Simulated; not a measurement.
**SiC (SiC (110), 3 layers): a single-point run**

Wanted: a converged single-point run for SiC (SiC (110), 3 layers), and a check of what comes out. The structure is shown as the input types it.

Computed with an electronic-structure code (DFT, r2SCAN, all-electron LAPW, scalar-relativistic, unless a step's input says otherwise).

### 1 The structure to begin with

It takes space group Pmm2 (No. 25, orthorhombic). The conventional cell has a = 5.821 Å, b = 36.057 Å, c = 8.232 Å, α = 90.00°, β = 90.00°, γ = 90.00°. Si (site symmetry m) has 3 C at 3.35 to 3.58 Å as nearest neighbours. C (site symmetry m) has 3 Si at 3.35 to 3.59 Å as nearest neighbours. Si (site symmetry mm2) is surrounded by 4 C at 3.55 to 3.59 Å. C (site symmetry mm2) is surrounded by 4 Si at 3.55 to 3.58 Å.

Coordinates:

```
Si C
1.0
     5.82108    0.00000    0.00000
     0.00000    8.23225    0.00000
     0.00000    0.00000   36.05673
Si C
3 3
Direct
  0.25000 0.08907 0.42954
  0.75000 0.64165 0.50000
  0.25000 0.08907 0.57046
  0.75000 0.89240 0.41839
  0.25000 0.39540 0.50000
  0.75000 0.89240 0.58161
```

### 2 Running it

File input.yaml:

```yaml
crystal:
  lattice:
    - [5.82108184, 0.0, 0.0]
    - [0.0, 8.23225289, 0.0]
    - [0.0, 0.0, 36.05672988]
  atoms:
    - { symbol: Si, position: [0.25, 0.0890691626, 0.4295433] }
    - { symbol: C, position: [0.75, 0.8924030028, 0.4183896523] }
    - { symbol: Si, position: [0.75, 0.6416542522, 0.4999999758] }
    - { symbol: C, position: [0.25, 0.3954017513, 0.500000022] }
    - { symbol: Si, position: [0.25, 0.0890690073, 0.5704567077] }
    - { symbol: C, position: [0.75, 0.8924028237, 0.5816103422] }
  periodic: [true, true, false]
kpoints:
  mp_grid: { grid: [8, 6, 1] }
scf:
  occupations: { method: fermi_dirac, width: 0.02 }
  max_iter: 60
hamiltonian:
  xc: r2scan
  pseudopotentials: { kind: all_electron, lapw: { basis_error: 0.001 } }
output:
  forces: true
  stress: true
  eigenvalues: true
```

Started as:

```console
> dft run input.yaml --threads 2 --pin off --max-ram 4096MiB --backend cpu --events-out ev --progress --plain --runs-dir out
```

Q: Will this input give a usable result? If not, why, and what should change?

The run converged and reported no error, with warnings (structure snapped to symmetry). Its log warns: «the atoms were moved onto the symmetric positions of the space group found under crystal.symmetry.tolerance 1.0e-5 (fractional; no operation is sought that the atoms ...»

Lengths in bohr were typed where ångström are read, so every distance is 1.89 times too long and the bonds are broken. The shortest distance in the input is 3.35 Å, between atoms 1 (Si) and 2 (C).

The cure: divide the lengths by 1.8897.

Run times: of two timed runs behind this (inputs of 6 atoms), the shorter took 34 s of wall time and the longer 73 s, on 2 threads of Intel Xeon 6975P-C (Granite Rapids). The hosts were shared with other jobs. The program was a development build.
